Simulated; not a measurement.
## A decomposition energy, worked out: In4Sb3As

These are results of DFT PBE, scalar-relativistic, plane waves, PAW, not measurements. All cells share a 420 eV cutoff and Γ-centred k meshes spaced at most about 0.3 Å⁻¹ (about 0.25 or finer for metals, 2π included). No spin polarisation.

Energies over the elements count from the elements' standard structures at the same level, with no fitted energy shifts.

All energies are static (0 K, no zero-point motion). The k mesh leaves some 4 meV/atom of noise in the energy of each metallic cell. These runs have no spin–orbit coupling, which can matter for Sb. The reference form of As is held partly by dispersion forces, which this level lacks.

A trial structure of In4Sb3As (reached from: Sb and As ordered on zinc blende sites; relaxed: space group P-43m (No. 215), a = 6.526 Å) has a formation energy of -0.142 eV/atom. At its composition the lowest mixture among the elements and 9 reference phases computed alike (others may be missing) consists of these:

```
       phase  source  ΔE_f (eV/atom)
InAs (F-43m)     COD          -0.244
InSb (F-43m)     COD          -0.128
```

**Question.** Write the balanced decomposition and find its energy per atom, per formula unit and per mole of formula units.

**Answer.** Balancing In, Sb and As gives In4Sb3As → InAs + 3 InSb. The left side holds 8 atoms, and the products take 2/8 (InAs) and 6/8 (InSb) of them. The mixture therefore lies at 2/8 × (-0.244) + 6/8 × (-0.128) = -0.157 eV/atom. The reaction energy is -0.157 − (-0.142) = -0.015 eV/atom. Times 8 atoms that is -0.120 eV per In4Sb3As, and times 96.485 it is -12 kJ per mole of In4Sb3As. Decomposition is downhill, so the trial structure is unstable against this mixture. A margin this small is within the errors of the functional.
